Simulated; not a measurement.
Method: DFT PBE, scalar-relativistic, plane waves, PAW. All cells share a 420 eV cutoff and Γ-centred k meshes spaced at most about 0.3 Å⁻¹ (2π included). No spin polarisation in the final relaxations.

All energies are static (0 K, no zero-point motion).

Two forms of BeH₂ were relaxed alike.

1.

Space group P6_122 (No. 178). a = 6.357 Å, b = 6.357 Å, c = 6.121 Å, α = 90.00°, β = 90.00°, γ = 120.00°
```tsv
atom	site	symmetry	x	y	z
Be	6b	..2	0.2318	0.4635	0.2500
H	6b	..2	0.3935	0.6065	0.4167
H	6a	.2.	0.2973	0.2973	0.1667
```

2.

Space group I4_122 (No. 98). a = 4.972 Å, b = 4.972 Å, c = 9.532 Å, α = 90.00°, β = 90.00°, γ = 90.00°
```csv
atom,site,symmetry,x,y,z
Be,8f,.2.,0.8598,0.2500,0.1250
H,8e,..2,0.7031,0.2031,0.2500
H,8c,2..,0.0000,0.0000,0.1224
```

**Question.** Which would you expect to be lower, and how large is the difference?

**Answer.** Cell 1 is lower, by 32 meV/atom. Cell 1 has space group P6_122 (No. 178), 11.9 Å³/atom and a gap of 6.35 eV on its mesh; cell 2 has space group I4_122 (No. 98), 9.8 Å³/atom and a gap of 4.76 eV. Counting H atoms around Be (those within 1.25 times the shortest such distance or 1.15 times the sum of covalent radii), cell 1 and cell 2 both have Be 4. The lower one is the more open, so pressure narrows the difference. Both come from invented guesses. A third cell relaxed alike, in I-43m, lies 39 meV/atom below the lower of the two. The part of the Crystallography Open Database at hand lists BeH2 in space group No. 72, which no cell shown has.

Kohn–Sham gaps at this level usually fall short of measured ones. With hydrogen, zero-point motion can shift such differences by 10 meV/atom or more. Cells relaxed within their symmetry can be saddle points; a later kick test found a lower structure for BeH2 P6_122 and BeH2 I4_122.

Timing: 3 of the runs behind this (PBE cell relaxation; inputs of 12 to 18 atoms) needed 16 to 25 s of wall time each, on one thread of Arm Neoverse V1 or Arm Neoverse V2. Launch command: `dft run input.yaml --threads 1 --pin off --max-ram 2560MiB --backend cpu --events-out ev --progress --plain --runs-dir out`. The hosts were shared, and the program was a development build.
